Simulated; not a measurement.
Level of theory: DFT PBE, scalar-relativistic, plane waves, PAW. Settings: cutoff 420 eV, Γ-centred meshes spaced at most about 0.3 Å⁻¹, and about 0.25 Å⁻¹ or finer for metals (2π included), Gaussian smearing. No spin polarisation.

These are static total energies at zero pressure.

Two forms of LaF were relaxed alike.

1.

```yaml
crystal:
  lattice:
    - [0.00000, 2.94764, 2.94764]
    - [2.94764, 0.00000, 2.94764]
    - [2.94764, 2.94764, 0.00000]
  atoms:
    - { symbol: La, position: [0.50000, 0.50000, 0.50000] }
    - { symbol: F, position: [0.75000, 0.75000, 0.75000] }
```

2.

```yaml
crystal:
  lattice:
    - [4.03539, 0.00000, 0.00000]
    - [-2.01770, 3.49475, 0.00000]
    - [0.00000, 0.00000, 5.74001]
  atoms:
    - { symbol: La, position: [0.33333, 0.66667, 0.25000] }
    - { symbol: La, position: [0.66667, 0.33333, 0.75000] }
    - { symbol: F, position: [0.00000, 0.00000, 0.50000] }
    - { symbol: F, position: [0.00000, 0.00000, 0.00000] }
```

Problem. Which would you expect to be lower, and how large is the difference?

Solution. Cell 2 is lower, by 34 meV/atom. Cell 1 has the zinc blende type, space group F-43m (No. 216), 25.6 Å³/atom and no gap on its mesh; cell 2 has the anti-nickel arsenide type, space group P6_3/mmc (No. 194), 20.2 Å³/atom and no gap. Counting F atoms around La (those within 1.25 times the shortest such distance or 1.15 times the sum of covalent radii), cell 1 has La 4 and cell 2 has La 6. The denser one is the lower, and pressure would at first widen the difference. Both come from invented guesses. Shaken at random and relaxed again, cell 2 came back.

Cells without such a test can be saddle points.
